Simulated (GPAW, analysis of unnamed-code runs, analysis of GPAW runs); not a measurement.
# Ti on the Ga site in GaAs: charge-transition level, LDA (GPAW), part 2 of 4

How near does this set-up come to the measured charge-transition level? Subject: Ti on the Ga site in GaAs. Set-up: LDA, plane waves 500 eV, 32-site cell, LDA lattice, k: the single point 1/4 1/4 1/4 then 2x2x2 shifted, dielectric constants 10.9 and 12.9 (handbook). The model is a cell of 32 host atoms with 1 Ga taken out and 1 Ti put in. The level is the Fermi energy at which two charge states have equal formation energy, after a correction for the images of the charge. A local or semilocal functional is the cheapest first rung.

GPAW 26.7.0; LDA, plane waves 500 eV, 32-site cell, LDA lattice, k: the single point 1/4 1/4 1/4 then 2x2x2 shifted, dielectric constants 10.9 and 12.9 (handbook).

So far: The structure; Relaxation, charge +1.

**2. Relaxation, charge +1 (continued)**

Level of this step: GPAW plane-wave PAW DFT, LDA; relaxation of all atoms of a defect supercell (GPAW).

Step by step:

```csv
step,energy less that of the first step (eV)
0,0.0000
1,-0.1847
2,-0.4122
3,-0.4175
4,-0.4290
5,-0.4327
6,-0.4354
7,-0.4376
8,-0.4398
9,-0.4411
10,-0.4419
11,-0.4428
12,-0.4438
13,-0.4445
14,-0.4449
15,-0.4450
```

The atoms that moved most (Å):

```
atom      dx      dy      dz  length
 Ga1  -0.033  -0.056   0.026   0.070
Ga10  -0.043   0.020  -0.043   0.064
Ga12   0.058  -0.020   0.009   0.062
 Ga6   0.044   0.004  -0.043   0.062
As32   0.021   0.055   0.008   0.059
Ga11  -0.009   0.008  -0.058   0.059
Ga15  -0.029   0.002   0.048   0.056
As23   0.026  -0.002   0.050   0.056
```

Final coordinates:

```xyz
32
Lattice="-5.6310 5.6310 -5.6310 5.6310 5.6310 5.6310 5.6310 -5.6310 -5.6310" Properties=species:S:1:pos:R:3 pbc="T T T"
Ga   -0.0124   -0.0104    0.0236
Ga    5.6184   -2.8307   -2.7961
Ga    5.6398   -0.0151   -0.0120
Ga    5.6452    2.8315    2.8351
Ga    2.8170   -2.8154   -5.6357
Ga    2.8280   -0.0158   -2.8254
Ti    2.8173    2.8147    0.0047
Ga    2.8350    5.6414    2.8367
Ga    0.0147    0.0103   -5.6117
Ga   -0.0086    2.8331   -2.8229
Ga   -0.0086    5.6439   -0.0083
Ga    5.6417    2.7981   -2.8221
Ga   -2.8129    2.8114   -5.6210
Ga   -2.8318    5.6173   -2.7992
Ga    2.8150    2.8147   -5.6237
Ga    2.8019    5.6481   -2.8250
As    4.2158   -4.2151   -4.2248
As    4.2165   -1.4171   -1.3992
As    4.2217    1.4103    1.4120
As    4.2220    4.2179    4.2399
As    1.4161   -1.4164   -4.2260
As    1.4115    1.4092   -1.3998
As    1.4125    4.2193    1.4123
As    7.0440    1.4085   -1.4012
As   -1.4068    1.4133   -4.2183
As   -1.4108    4.2225   -1.4013
As    4.2189    1.4082   -4.2249
As    4.2200    4.2222   -1.4018
As   -4.2201    4.2131   -4.2214
As    1.4117    1.4111   -7.0267
As    1.4122    4.2223   -4.2263
As    1.4132    7.0463   -1.3972
```

Neighbours of Ti7 at the end:

| atom | distance (Å) |
| --- | --- |
| As22 | 2.434 |
| As19 | 2.434 |
| As28 | 2.434 |
| As23 | 2.435 |
| Ga12 | 3.996 |
| Ga3 | 3.997 |
| Ga10 | 3.998 |
| Ga1 | 3.999 |
| Ga9 | 3.999 |
| Ga11 | 3.999 |
| Ga14 | 3.999 |
| Ga4 | 4.001 |
| Ga8 | 4.001 |
| Ga2 | 4.002 |
| Ga6 | 4.003 |
| Ga16 | 4.004 |

First to last step the energy falls by 0.445 eV; the largest move, 0.07 Å, is that of Ga1. Judged within 0.08 Å, the space group went from P1 to I-43m.

**3. Single point, charge +1**

The relaxed structure is kept, and the final numbers are taken at the final level and k-points.

This step: GPAW plane-wave PAW DFT, LDA; single point of a defect supercell.

run.py reads:

```python
import numpy as np
from ase.io import read, write
from ase.parallel import parprint, world
from gpaw import GPAW, PW

atoms = read('POSCAR')
calc = GPAW(mode=PW(500),
            xc='LDA',
            kpts={'size': (2, 2, 2), 'gamma': False},
            charge=1,
            occupations={'name': 'fermi-dirac', 'width': 0.01},
            nbands=76,
            convergence={'density': 1e-05, 'bands': 73},
            maxiter=150,
            symmetry={'point_group': False},
            txt='gpaw.txt')
atoms.calc = calc
energy = atoms.get_potential_energy()
forces = atoms.get_forces()
parprint(f'Energy: {energy:.6f} eV, largest force {np.linalg.norm(forces, axis=1).max():.4f} eV/A')
calc.write('gs.gpw')
write('final.xyz', atoms)
for s in range(calc.get_number_of_spins()):
    parprint('Levels (eV), spin', s, calc.get_eigenvalues(kpt=0, spin=s)[-16:].round(3))
field = calc.get_electrostatic_potential()
if world.rank == 0:
    np.save('potential.npy', field)
field = calc.get_pseudo_density()
if world.rank == 0:
    np.save('density.npy', field)
```

POSCAR reads:

```
Ga Ti Ga As
 1.0000000000000000
    -5.6309931829031061    5.6309931829031106   -5.6309931829031088
     5.6309931829031052    5.6309931829031061    5.6309931829030964
     5.6309931829031186   -5.6309931829031052   -5.6309931829031079
 Ga  Ti  Ga  As 
   6   1   9  16
Direct
 -0.0030233147949263 -0.0020252537393626 -0.0031935636247261
 -0.0030677314709686  0.2475328285305047  0.7471590691628066
 -0.0002765240428155  0.4994343322131473  0.5018447995248835
[... 2 atom lines left out ...]
  0.2494793013185166  0.2497106077608604  0.5019958581343278
  0.2495139088901597  0.5000843125773774  0.2497429865960103
[... 1 atom line left out ...]
  0.4991954951276961  0.0022156126982849  0.4995870654827612
  0.5022196854342487  0.2507987737026351  0.2498917587526778
  0.5018866704688435  0.5003836238969361 -0.0000243163142905
  0.4990368010978905  0.7494053487424737  0.7515339279487828
[... 6 atom lines left out ...]
 -0.0001522076074616  0.5000887958007061  0.2494784746437456
[... 2 atom lines left out ...]
  0.2494210442776457  0.2504589215774702  0.2496199150564987
  0.2492416469729097  0.5000664116500055  0.0000130190177144
[... 4 atom lines left out ...]
  0.4993767375776239  0.7496174045843503  0.4991773011791906
[... 3 atom lines left out ...]
  0.7497289612812940  0.7511500897998475  0.2495408410840146
```

Launch:

```
> OMP_NUM_THREADS=1 mpirun -n 4 gpaw python run.py > stdout
```

The log of the run:

```text
__  _  _
 | _ |_)|_||  |
 |__||  | ||/\| - 26.7.0

Input parameters:
  mode=PW(ecut=500.0),
  charge=1,
  convergence={'density': 1e-05, 'bands': 73},
  kpts=MonkhorstPack(size=(2, 2, 2), gamma=False),
  maxiter=150,
  nbands=76,
  occupations=Occupations(name='fermi-dirac', width=0.01),
  symmetry=Symmetry(point_group=False),
  xc=XC(name='LDA')

Diagonalizing LCAO Hamiltonian
Converting LCAO to pw mode

                                As
                              Ga

                                   Ga
                          As
                       Ga
                           ATi As
                   As           As
                Ga  Ga        Ga Ga
                        As            As
                     Ga            Ga
            As            As As
                           Ga
               GaAs         Ga AGa
                      As
                    Ga
                        As As
                         Ga

Atoms  # Å, Bohr magnetons
|    | symbol |         x |         y |         z |    initial magnetic moments |
|----|--------|-----------|-----------|-----------|-----------------------------|
|  0 |     Ga | -0.012363 | -0.010446 |  0.023603 | ( 0.0000,  0.0000,  0.0000) |
|  1 |     Ga |  5.618378 | -2.830666 | -2.796118 | ( 0.0000,  0.0000,  0.0000) |
|  2 |     Ga |  5.639753 | -0.015130 | -0.012016 | ( 0.0000,  0.0000,  0.0000) |
|  3 |     Ga |  5.645238 |  2.831466 |  2.835069 | ( 0.0000,  0.0000,  0.0000) |
|  4 |     Ga |  2.816994 | -2.815395 | -5.635738 | ( 0.0000,  0.0000,  0.0000) |
|  5 |     Ga |  2.828038 | -0.015800 | -2.825433 | ( 0.0000,  0.0000,  0.0000) |
|  6 |     Ti |  2.817261 |  2.814681 |  0.004659 | ( 0.0000,  0.0000,  0.0000) |
|  7 |     Ga |  2.834968 |  5.641363 |  2.836738 | ( 0.0000,  0.0000,  0.0000) |
|  8 |     Ga |  0.014681 |  0.010271 | -5.611662 | ( 0.0000,  0.0000,  0.0000) |
|  9 |     Ga | -0.008611 |  2.833103 | -2.822888 | ( 0.0000,  0.0000,  0.0000) |
| 10 |     Ga | -0.008601 |  5.643914 | -0.008327 | ( 0.0000,  0.0000,  0.0000) |
| 11 |     Ga |  5.641706 |  2.798087 | -2.822059 | ( 0.0000,  0.0000,  0.0000) |
| 12 |     Ga | -2.812861 |  2.811437 | -5.620990 | ( 0.0000,  0.0000,  0.0000) |
| 13 |     Ga | -2.831835 |  5.617322 | -2.799221 | ( 0.0000,  0.0000,  0.0000) |
| 14 |     Ga |  2.815025 |  2.814693 | -5.623739 | ( 0.0000,  0.0000,  0.0000) |
| 15 |     Ga |  2.801928 |  5.648121 | -2.825014 | ( 0.0000,  0.0000,  0.0000) |
| 16 |     As |  4.215766 | -4.215056 | -4.224844 | ( 0.0000,  0.0000,  0.0000) |
| 17 |     As |  4.216545 | -1.417090 | -1.399180 | ( 0.0000,  0.0000,  0.0000) |
| 18 |     As |  4.221665 |  1.410328 |  1.412042 | ( 0.0000,  0.0000,  0.0000) |
| 19 |     As |  4.221956 |  4.217888 |  4.239944 | ( 0.0000,  0.0000,  0.0000) |
| 20 |     As |  1.416061 | -1.416441 | -4.226022 | ( 0.0000,  0.0000,  0.0000) |
| 21 |     As |  1.411452 |  1.409213 | -1.399764 | ( 0.0000,  0.0000,  0.0000) |
| 22 |     As |  1.412466 |  4.219275 |  1.412319 | ( 0.0000,  0.0000,  0.0000) |
| 23 |     As |  7.043992 |  1.408487 | -1.401238 | ( 0.0000,  0.0000,  0.0000) |
| 24 |     As | -1.406838 |  1.413345 | -4.218283 | ( 0.0000,  0.0000,  0.0000) |
| 25 |     As | -1.410759 |  4.222547 | -1.401302 | ( 0.0000,  0.0000,  0.0000) |
| 26 |     As |  4.218850 |  1.408245 | -4.224924 | ( 0.0000,  0.0000,  0.0000) |
| 27 |     As |  4.219967 |  4.222214 | -1.401760 | ( 0.0000,  0.0000,  0.0000) |
| 28 |     As | -4.220138 |  4.213147 | -4.221394 | ( 0.0000,  0.0000,  0.0000) |
| 29 |     As |  1.411726 |  1.411118 | -7.026713 | ( 0.0000,  0.0000,  0.0000) |
| 30 |     As |  1.412164 |  4.222330 | -4.226298 | ( 0.0000,  0.0000,  0.0000) |
| 31 |     As |  1.413165 |  7.046277 | -1.397160 | ( 0.0000,  0.0000,  0.0000) |

Unit cell  # Å
| periodic |         x |         y |         z |  lengths |     angles |
|----------|-----------|-----------|-----------|----------|------------|
|      yes | -5.630993 |  5.630993 | -5.630993 | 9.753166 | 109.471221 |
|      yes |  5.630993 |  5.630993 |  5.630993 | 9.753166 | 109.471221 |
|      yes |  5.630993 | -5.630993 | -5.630993 | 9.753166 | 109.471221 |

Number of symmetries: 1
Symmetry operations  # r_c * U_cc + t_c -> r_c
|   | kind |            matrix            |
|---|------|------------------------------|
| 0 |  E   |  1, 0, 0,  0, 1, 0,  0, 0, 1 |

BZ-sampling:
  Number of BZ points: 8
  Number of IBZ points: 4

  Monkhorst-Pack size: [2, 2, 2]
  Monkhorst-Pack shift: [0, 0, 0]

K-points  # in reciprocal-cell coordinates
|   |                                coordinates |     weight |
|---|--------------------------------------------|------------|
| 0 | (  0.25000000,  -0.25000000,  -0.25000000) | 0.25000000 |
| 1 | (  0.25000000,  -0.25000000,   0.25000000) | 0.25000000 |
| 2 | (  0.25000000,   0.25000000,  -0.25000000) | 0.25000000 |
| 3 | (  0.25000000,   0.25000000,   0.25000000) | 0.25000000 |

Plane wave coefficients: 18145
Cutoff: 500.0 eV

Spin-components: 1 (collinear spins)
Bands:           76
Projectors:      161
Spin-degeneracy: 2
Datatype:        complex128

Density:
  Valence electrons: 137.0
  Components: 1
  Grid points: [54 54 54]
  Charge: 1.0  # |e|

Potential:
  Grid points: [54 54 54]

species:
  Ga:
    name:    Gallium
    Z:       31.0
    valence: 3
    core:    28
    charge:  0.0  # [|e|]
    compensation charges:
      type: gauss
      rc: 0.37  # [Å]
      lmax: 2
    cutoffs:
      filter: 2.06  # [Å]
      core: 4.17  # [Å]
    projectors
    | kind |    occ | energy [eV] | rcut [Å] |
    |------|--------|-------------|----------|
    |   4s |  2.000 |      -9.167 |    1.164 |
    |   4p |  1.000 |      -2.734 |    1.164 |
    |    s |        |      18.045 |    1.164 |
    |    p |        |      24.478 |    1.164 |
    |    d |        |       0.000 |    1.164 |

    Using partial waves for Ga as LCAO basis

  Ti:
    name:    Titanium
    Z:       22.0
    valence: 12
    core:    10
    charge:  0.0  # [|e|]
    compensation charges:
      type: gauss
      rc: 0.38  # [Å]
      lmax: 2
    cutoffs:
      filter: 2.23  # [Å]
      core: 1.02  # [Å]
    projectors
    | kind |    occ | energy [eV] | rcut [Å] |
    |------|--------|-------------|----------|
    |   3s |  2.000 |     -62.257 |    1.270 |
    |   4s |  2.000 |      -4.593 |    1.270 |
    |   3p |  6.000 |     -38.791 |    1.058 |
    |   4p |  0.000 |      -1.536 |    1.058 |
    |   3d |  2.000 |      -4.463 |    1.058 |
    |    d |        |      22.748 |    1.058 |

    Using partial waves for Ti as LCAO basis

  As:
    name:    Arsenic
    Z:       33.0
    valence: 5
    core:    28
    charge:  0.0  # [|e|]
    compensation charges:
      type: gauss
      rc: 0.33  # [Å]
      lmax: 2
    cutoffs:
      filter: 1.87  # [Å]
      core: 2.96  # [Å]
    projectors
    | kind |    occ | energy [eV] | rcut [Å] |
    |------|--------|-------------|----------|
    |   4s |  2.000 |     -14.691 |    1.058 |
    |   4p |  3.000 |      -5.342 |    1.058 |
    |    s |        |      12.520 |    1.058 |
    |    p |        |      21.869 |    1.058 |
    |    d |        |       0.000 |    1.058 |

    Using partial waves for As as LCAO basis

Reference energy: -1798013.315784  # eV

eigensolver:
  PPCG
  Converge bands: 73
  niter=2

density mixing:
  MSR1-Mixer
  Pratt-step length: 0.05
  Maximum mixing coefficient: 0.75
  Old densities: 10
  SVD Regularization: 0.005
  Good broyden scale: 1.0
  Trust region scale: 1.0
  Backstep threshold: 4.0
  History deletion threshold: 6.0
  Fourier metric: weight=20.0, sigma=0.015

occupation numbers:
  Fermi-Dirac:
    width: 0.0100  # eV

poisson solver:
  ecut: 4000.0  # eV
  uniform background charge: 1.0  # electrons

xc functional:
  name: None

convergence criteria:
- Maximum integral of absolute [dens]ity change: 1e-05 electrons / valence electron
- Maximum [total energy] change in last 3 cyles: 0.0005 eV / valence electron
- Maximum integral of absolute [eigenst]ate change: 4e-08 eV^2 / valence electron
maximum number of iterations: 150

SCF iterations
|iter     | |      energy | eigst |  dens |
|---------|-|-------------|-------|-------|
|iter:   1| | -164.715957 | -0.16 |       |
|iter:   2| | -164.303291 | -1.40 | -0.91 |
|iter:   3| | -163.218272 | -0.41 | -0.95 |
|iter:   4| | -174.984676 | +0.55 | -1.42 |
|iter:   5| | -162.104174 | -0.07 | -1.06 |
|iter:   6| | -162.059388 | -1.53 | -1.85 |
|iter:   7| | -162.068637c| -1.71 | -2.15 |
|iter:   8| | -162.046349c| -2.53 | -2.29 |
|iter:   9| | -162.047563c| -3.14 | -2.90 |
|iter:  10| | -162.046226c| -3.48 | -3.02 |
|iter:  11| | -162.046067c| -3.82 | -3.37 |
|iter:  12| | -162.046022c| -4.12 | -3.62 |
|iter:  13| | -162.045966c| -4.30 | -3.79 |
|iter:  14| | -162.045961c| -4.58 | -4.21 |
|iter:  15| | -162.045961c| -4.88 | -4.65 |
|iter:  16| | -162.045961c| -5.23 | -5.18c|
|iter:  17| | -162.045961c| -5.52 | -5.53c|
|iter:  18| | -162.045961c| -5.84 | -6.02c|
|iter:  19| | -162.045961c| -6.11 | -6.40c|
|iter:  20| | -162.045961c| -6.41 | -6.84c|
|iter:  21| | -162.045961c| -6.66 | -7.11c|
|iter:  22| | -162.045961c| -6.95 | -7.50c|
|iter:  23| | -162.045961c| -7.20 | -7.90c|
|iter:  24| | -162.045961c| -7.42c| -8.30c|

Converged in 24 steps
Energy contributions relative to reference atoms: (reference = -1798013.315784)

Energy contributions:
  Kinetic:         407.329643
  Coulomb:        -375.967632
  Zero:              0.267591
  External:          0.000000
  Xc:             -193.675563
  Entropy:          -0.000000
  Spinorbit:         0.000000
  ----------------------------
  Free energy:    -162.045961
  Extrapolated:   -162.045961

dipole moment: (-34.443085, 40.130252, -152.941228)  # |e|*Ang

Fermi level: 4.416
Eigenvalues  # (at kpt = [0.250, -0.250, -0.250])
| band index |      eig [eV] | occ [0-2] |
|------------|---------------|-----------|
|          0 |       -52.119 |     2.000 |
|        ... |               |           |
|         60 |         3.392 |     2.000 |
|         61 |         3.392 |     2.000 |
|         62 |         3.517 |     2.000 |
|         63 |         3.566 |     2.000 |
|         64 |         3.566 |     2.000 |
|         65 |         3.604 |     2.000 |
|         66 |         4.005 |     2.000 |
|         67 |         4.005 |     2.000 |
|         68 |         5.155 |     0.000 |
|         69 |         5.345 |     0.000 |
|         70 |         5.680 |     0.000 |
|         71 |         6.008 |     0.000 |
|         72 |         6.009 |     0.000 |
|         73 |         6.414 |     0.000 |
|         74 |         6.930 |     0.000 |
|         75 |         6.932 |     0.000 |

Gap: 1.056 eV
Transition (v -> c):
  (s=0, k=3, n=67, [0.25, 0.25, 0.25]) -> (s=0, k=0, n=68, [0.25, -0.25, -0.25])
Direct/indirect transitions are different
Direct gap: 1.066 eV
Transition at: (s=0, k=3, n=67, [0.25, 0.25, 0.25])

Forces  # eV/Ang
|        x |        y |        z |
|----------|----------|----------|
| -0.00164 | -0.02577 |  0.02262 |  # Ga   0
| -0.01309 | -0.02826 |  0.00272 |  # Ga   1
|  0.02315 |  0.00211 | -0.02280 |  # Ga   2
|  0.01182 |  0.02198 |  0.00794 |  # Ga   3
| -0.00282 | -0.00228 |  0.01725 |  # Ga   4
|  0.03061 | -0.01389 | -0.00654 |  # Ga   5
| -0.00163 |  0.00502 |  0.00485 |  # Ti   6
|  0.02129 |  0.01215 | -0.00104 |  # Ga   7
|  0.00260 |  0.02102 |  0.03654 |  # Ga   8
| -0.01174 |  0.02110 | -0.01159 |  # Ga   9
[...]
|  0.05180 |  0.05349 | -0.05533 |  # As  27
| -0.02174 |  0.07912 |  0.02316 |  # As  28
| -0.01445 | -0.02174 | -0.06787 |  # As  29
| -0.01340 |  0.01829 |  0.07311 |  # As  30
| -0.01479 | -0.06885 | -0.02512 |  # As  31

# Writing to gs.gpw (mode='')
```

[end of part 2 of 4]

[Logs are printed without paths, hosts, clocks, repeated set-up lines and the standing remarks that a program may print on its own settings, such as how far it seeks lower states.]

[Hosts, paths, dates, database ids (printed as entryN), source tags and the programs' standing remarks are cut or masked in the printed files.]

[For some hosts the program warned that the k-mesh of the response run may be too coarse for force constants and the static dielectric constant; such warnings are not shown here.]
